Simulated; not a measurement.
An input:

```yaml
crystal:
  lattice:
    - [4.4930559879, 0.0, 0.0]
    - [-2.246527994, 3.8911006262, 0.0]
    - [0.0, 0.0, 4.9923929853]
  atoms:
    - { symbol: Se, position: [0.2178291901, 1.0, 0.3333333333] }
    - { symbol: Se, position: [1.0, 0.2178291901, 0.6666666667] }
    - { symbol: Se, position: [0.7821708099, 0.7821708099, 0.0] }
hamiltonian:
  xc: r2scan
  pseudopotentials:
    kind: paw_fr
    paw:
      Se: "pseudopotentials/Se.paw"
basis:
  ecutwfc: 500
  fft_grid_basis: typed
kpoints:
  mp_grid: { grid: [6, 6, 5], shift: [0, 0, 0] }
magnetization:
  noncollinear: true
  spin_orbit: true
scf:
  occupations: { method: fermi_dirac, width: 0.05 }
```

and its output:

```
Engine: dft, x86_64-unknown-linux-gnu
Pseudopotentials: kind: paw_fr
Pseudopotential: Se, paw_fr, valence charge 16, recommended cutoff 500 eV (meta_gga) 
Functional definition: r2SCAN
  parameter k0 = 0.174
  parameter k1 = 0.065
  parameter a1 = 4.9479
  exchange = r2scan_x(k0 = k0, k1 = k1, a1 = a1)
  correlation = r2scan_c
non-collinear run that drives no moment, with spin-orbit: no starting moment large enough to seed its density (crystal.atoms[].spin), no starting occupations that ask for one, no magnetisation constraint and no magnetic field, so the semilocal B_xc is pinned to zero
Crystal: 3 atoms, lattice volume = 87.282 Å³
Basis set: ecut = 500 eV, 2209 PW (Γ), exchange–correlation on 144×144×160 points (64 copies of the dense FFT grid, shifted against one another)
Bands: 58, of which v1, the nominal top of the filled ones, is band 48 counted from 1 (47 counted from 0)
Symmetry: 6 space group operations + 6 with time reversal
Magnetic group: BNS 152.34 (UNI 1264), of the structure as read, at distance tolerance 4.4e-5 Å
k-points: 27 of 180 (time reversal used)
Projection manifold: j_resolved (fully-relativistic pseudo-atomic orbitals)
Non-local potential: Se, projectors of the file, l = 0: 2, l = 1: 4, l = 2: 6, l = 3: 2
PAW form: soft (Blöchl's): semilocal exchange-correlation on the pseudo side does not see the compensation charge
PAW frozen core: Se, regenerated for the run's functional (the file was generated under x = pbe(κ = 0.804, μ = 0.2195149727645171), c = pbe(β = 0.06672455060314922))
PAW one-centre angular grid: Se, 590 points (default); XC on 265 of its mesh's 2701 points in the sphere
Initial density: superposition of atomic densities (chi_scale 0.1, normalization cell)
Initial wavefunctions: pseudopotential atomic-orbital guess
Functional: x = r2scan, c = r2scan; τ floored in thin density (d = 2e-4 eV/Å³)
iter 1 solved again at ethr=9.16e-4 eV; its pass at ethr=3.10e-3 eV (dr2=4.40e-1 eV) is discarded
SCF iter   1: F=—  HF=-16424.507702 eV  |F-HF|=—  |Δ(HF+E_count)|=         —  Δρ=2.77e-2  dr2=4.31e-1  dr2_τ=2.22e-3  dr2_m=0.00e0 (ungated)  ethr=9.16e-4  |M|=0.00e0 ∫|m|=0.00e0 μB  |m|>n=0.0e0 m-floor=0.0e0 τ_xc=0.0e0  β_m=0.30  ⟨swp⟩=1.0  Hψ=9355  notcnv=0
spin=Noncollinear: Resta preconditioning applied to the charge; magnetization (m_x, m_y, m_z) channels mix plain (no charge-response kernel on spin).
SCF iter   2: F=—  HF=-16424.522917 eV  |F-HF|=—  |Δ(HF+E_count)|=   1.52e-2  Δρ=2.06e-2  dr2=2.41e-1  dr2_τ=4.60e-4  dr2_m=0.00e0 (ungated)  ethr=8.98e-4  |M|=0.00e0 ∫|m|=0.00e0 μB  |m|>n=0.0e0 m-floor=0.0e0 τ_xc=0.0e0  β_m=0.65  ⟨swp⟩=2.0  Hψ=1836  notcnv=0
SCF iter   3: F=—  HF=-16424.531072 eV  |F-HF|=—  |Δ(HF+E_count)|=   8.16e-3  Δρ=1.94e-3  dr2=3.20e-3  dr2_τ=2.85e-5  dr2_m=0.00e0 (ungated)  ethr=5.02e-4  |M|=0.00e0 ∫|m|=0.00e0 μB  |m|>n=0.0e0 m-floor=0.0e0 τ_xc=0.0e0  β_m=0.65  ⟨swp⟩=2.0  Hψ=2127  notcnv=0
SCF iter   4: F=—  HF=-16424.531758 eV  |F-HF|=—  |Δ(HF+E_count)|=   6.86e-4  Δρ=8.91e-4  dr2=5.45e-4  dr2_τ=4.10e-6  dr2_m=0.00e0 (ungated)  ethr=6.67e-6  |M|=0.00e0 ∫|m|=0.00e0 μB  |m|>n=0.0e0 m-floor=0.0e0 τ_xc=0.0e0  β_m=0.79  ⟨swp⟩=2.0  Hψ=2862  notcnv=0
SCF iter   5: F=—  HF=-16424.532136 eV  |F-HF|=—  |Δ(HF+E_count)|=   3.78e-4  Δρ=1.68e-4  dr2=2.62e-5  dr2_τ=1.36e-7  dr2_m=0.00e0 (ungated)  ethr=1.14e-6  |M|=0.00e0 ∫|m|=0.00e0 μB  |m|>n=0.0e0 m-floor=0.0e0 τ_xc=0.0e0  β_m=0.90  ⟨swp⟩=2.0  Hψ=2052  notcnv=0
SCF iter   6: F=—  HF=-16424.532154 eV  |F-HF|=—  |Δ(HF+E_count)|=   1.81e-5  Δρ=3.46e-5  dr2=1.18e-6  dr2_τ=4.61e-9  dr2_m=0.00e0 (ungated)  ethr=5.46e-8  |M|=0.00e0 ∫|m|=0.00e0 μB  |m|>n=0.0e0 m-floor=0.0e0 τ_xc=0.0e0  β_m=0.95  ⟨swp⟩=2.0  Hψ=2052  notcnv=0
SCF iter   7: F=-16424.532155 eV  HF=-16424.532155 eV  |F-HF|=4.83e-8  |Δ(HF+E_count)|=   1.25e-6  Δρ=6.77e-6  dr2=3.53e-8  dr2_τ=1.86e-10  dr2_m=0.00e0 (ungated)  ethr=2.08e-10  |M|=0.00e0 ∫|m|=0.00e0 μB  |m|>n=0.0e0 m-floor=0.0e0 τ_xc=0.0e0  ⟨swp⟩=3.0  Hψ=3450  notcnv=0
SCF 1 converged in 7 iterations: F = -16424.532155 eV  dr2 = 3.53e-8
SCF converged after 7 iterations
Magnetization: |M| = 0.0000 μB,  M = (+0.0000, +0.0000, +0.0000) μB
Absolute magnetization: 0.0000 μB (∫|m|)
  site 0: m = (+0.0000, +0.0000, +0.0000) μB, |m| = 0.0000 μB  (R = 0.98 Å)
  site 1: m = (+0.0000, +0.0000, +0.0000) μB, |m| = 0.0000 μB  (R = 0.98 Å)
  site 2: m = (+0.0000, +0.0000, +0.0000) μB, |m| = 0.0000 μB  (R = 0.98 Å)
Free energy (F): -16424.532155 eV
Harris-Foulkes:  -16424.532155 eV  (|F-HF|=4.83e-8)
Internal energy: -16424.532155 eV  (E = F + TS)
E sigma→0 (E₀):  -16424.532155 eV
Entropy (-TS):   -0.000000 eV (-0.000 meV/atom)
Fermi energy:    6.504520 eV
--- Per-component energies (eV) ---
  E_band       = -1305.423762
  E_kinetic    = 351.415828
  E_local      = -8010.351203  (includes V_loc(G=0)·N_el)
  E_nonlocal   = -1781.161334
  E_hartree    = 3908.867225
  E_xc         = -292.216578
  E_vxc        = -314.295012  (∫ρ·V_xc dr)
  E_paw        = -5768.367346  (= ΣΔE_a)
  E_vpaw       = 615.304202  (= ΣTr[D̂ρ^β])
  E_aug_tail   = -0.000630  (compensation charges beyond the density's cutoff)
  E_vtau       = 15.930554  (kinetic-family band-sum trace: ∫τ·v_τ [+ j·A + Jᵃ·Aᵃ] dr)
  E_ewald      = -4827.474883
  E_core_change = -5.243235  (= ΣΔE_core)
  E_smearing   = -0.000000  (= −TS)
  E_closure    = 0.000000  (closes the sum)
  Σ components = -16424.532155   (vs F -16424.532155, Δ=0.00e0)
```

Time and hardware: the run behind this (3 atoms in its input) took 63 s of wall time on one thread (processor not recorded). The program was a development build.
